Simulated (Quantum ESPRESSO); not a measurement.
A run of Quantum ESPRESSO 7.5:

Contents of pw.in:

```
&CONTROL
  calculation = 'scf'
  prefix = 'pwscf'
  outdir = './tmp'
  pseudo_dir = './pseudo'
  tprnfor = .true.
  disk_io = 'nowf'
/
&SYSTEM
  ibrav = 0
  nat = 2
  ntyp = 2
  ecutwfc = 70
  nbnd = 9
  input_dft = 'hse'
  occupations = 'smearing'
  smearing = 'fd'
  degauss = 0.00367493
  nqx1 = 7
  nqx2 = 5
  nqx3 = 4
  ecutfock = 140
/
&ELECTRONS
  conv_thr = 1d-07
  electron_maxstep = 120
  mixing_beta = 0.5
  adaptive_thr = .true.
/
ATOMIC_SPECIES
B     10.8100 B_ONCV_PBE-1.2.upf
As    74.9216 As_ONCV_PBE-1.2.upf
CELL_PARAMETERS angstrom
   2.1275493300    0.0000000000    0.0000000000
   0.0000000000    3.1740629400    0.0000000000
   0.0000000000    0.0000000000    4.9509801800
ATOMIC_POSITIONS crystal
B      0.0000000000    0.5000000000    0.0000000000
As     0.5000000000    0.5000000000    0.5000000000
K_POINTS automatic
7 5 4 0 0 0
```

Potentials or basis: SG15 PBE 1.2.

Command:

```bash
$ OMP_NUM_THREADS=1 mpirun -n 2 pw.x -nk 2 -in pw.in > pw.out
```

Hardware: 2 MPI ranks on Arm Neoverse V1 (shared host).

Task: Estimate the wall time of this run.

Result: Run time: 4.7 min on 2 MPI ranks on Arm Neoverse V1, with other jobs on the host, peak memory 0.84 GiB a rank. Counts: scf iterations 13, k pools 2, bands 9, k points 36, g dense 17855.
